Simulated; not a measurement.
# Ti and Mo on the sites of bcc: ordering energies of Ti4Mo

These are results of DFT PBE, scalar-relativistic, plane waves, PAW, not measurements. Settings: cutoff 420 eV, Γ-centred meshes spaced at most about 0.3 Å⁻¹, and about 0.25 Å⁻¹ or finer for metals (2π included), Gaussian smearing. No spin polarisation.

These are static total energies at zero pressure. Each row is a relaxed arrangement of Ti and Mo on shared sites of the bcc type. The column n gives the unlike atoms among the 8 nearest shared sites, averaged over those sites; energies count from the lowest row.

| row | space group | source | atoms | n (of 8) | V (Å³/atom) | gap on mesh (eV) | ΔE (meV/atom) |
| --- | --- | --- | --- | --- | --- | --- | --- |
| 1 | Fmmm (No. 69) | invented | 5 | 1.60 | 16.89 | 0 | 68 |
| 2 | I4/m (No. 87) | invented | 5 | 3.20 | 16.89 | 0 | 0 |
| 3 | R-3m (No. 166) | invented | 5 | 3.20 | 16.79 | 0 | ? |
| 4 | I4/mmm (No. 139) | invented | 5 | 3.20 | 16.89 | 0 | 51 |

The cell of row 3:

```cif
data_structure
_symmetry_space_group_name_H-M 'R-3m:H'
_symmetry_Int_Tables_number 166
_cell_length_a 4.5804
_cell_length_b 4.5804
_cell_length_c 13.8651
_cell_angle_alpha 90.000
_cell_angle_beta 90.000
_cell_angle_gamma 120.000
_cell_volume 251.92
loop_
_atom_site_label
_atom_site_type_symbol
_atom_site_symmetry_multiplicity
_atom_site_Wyckoff_symbol
_atom_site_fract_x
_atom_site_fract_y
_atom_site_fract_z
_atom_site_occupancy
Ti1 Ti 6 c 0.66667 0.33333 0.73110 1
Ti2 Ti 6 c 0.00000 0.00000 0.81925 1
Mo1 Mo 3 a 0.00000 0.00000 0.00000 1
```

**Question.** Estimate the missing energy, and say where the row ranks.

**Answer.** 5 meV/atom, level, within the noise, with row 2 and below row 4. The count n alone doesn't order these rows. Rows 2 and 4 share n and still differ by 51 meV/atom, so farther pairs, strain or a change of electronic state count too. Row 3: Around Ti on its first site lie 3 Mo at 2.79 Å and 11 Ti at 2.84–3.19 Å; around Ti on its second site lie 1 Mo at 2.51 Å, 3 Ti at 2.67 Å, 7 Ti at 2.91–3.10 Å and 3 Mo at 3.39 Å; around Mo lie 2 Ti at 2.51 Å, 6 Ti at 2.79 Å and 6 Ti at 3.39 Å.

For metals, differences of a few meV/atom aren't resolved. Only small cells were tried; in real samples the shared sites are often disordered. Some structure types and database cells were kept out of the candidates from the start, so a known form may be missing.
